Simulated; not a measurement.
The calculation used DFT PBE, scalar-relativistic, plane waves, PAW. All cells share a 420 eV cutoff and Γ-centred k meshes spaced about 0.3 Å⁻¹ or finer (0.25 for metals, 2π included). No spin polarisation in the final relaxations.

All energies are static (0 K, no zero-point motion). All come from trial cells, and lower structures may exist.

Task: These unrelaxed guesses for CsCd2 are each relaxed within their symmetry. Order them by the energy at which they end, lowest first.
A.

```
CELL_PARAMETERS angstrom
0.00000 5.06076 5.06076
5.06076 0.00000 5.06076
5.06076 5.06076 0.00000
ATOMIC_POSITIONS crystal
Cs 0.25000 0.25000 0.25000
Cs 0.00000 0.00000 0.00000
Cd 0.62500 0.12500 0.62500
Cd 0.62500 0.62500 0.62500
Cd 0.12500 0.62500 0.62500
Cd 0.62500 0.62500 0.12500
```

B.

```
CELL_PARAMETERS angstrom
4.11328 0.00000 0.00000
0.00000 4.11328 0.00000
0.00000 0.00000 12.15071
ATOMIC_POSITIONS crystal
Cs 0.00000 0.00000 0.00000
Cs 0.50000 0.50000 0.50000
Cd 0.50000 0.00000 0.12314
Cd 0.00000 0.50000 0.37686
Cd 0.00000 0.50000 0.87686
Cd 0.50000 0.00000 0.62314
```

C.

```
CELL_PARAMETERS angstrom
5.19727 0.00000 0.00000
-2.59864 4.50097 0.00000
0.00000 0.00000 3.74825
ATOMIC_POSITIONS crystal
Cs 0.00000 0.00000 0.00000
Cd 0.33333 0.66667 0.50000
Cd 0.66667 0.33333 0.50000
```

Result: C (ends in P6/mmm, AlB2 type, 0 meV/atom), A (ends in Fd-3m, cubic Laves (C15) type, 17 meV/atom), B (ends in I4/mmm, 61 meV/atom).

With atoms moved at random, P6/mmm came back. Without a clear test, and held by symmetry: Fd-3m and I4/mmm. Some structure types and database cells were kept out of the candidates from the start, so a known form may be missing.

Time and hardware: 6 of the runs behind this (PBE cell relaxation; inputs of 3 to 6 atoms) needed 33 s to 4 min of wall time each (median 2.2 min), on one thread of AMD EPYC (Zen 3). Launch command: `dft run input.yaml --threads 1 --pin off --max-ram 2560MiB --backend cpu --events-out ev --progress --plain --runs-dir out`. The hosts were shared, so the times are rough. The program was a development build.
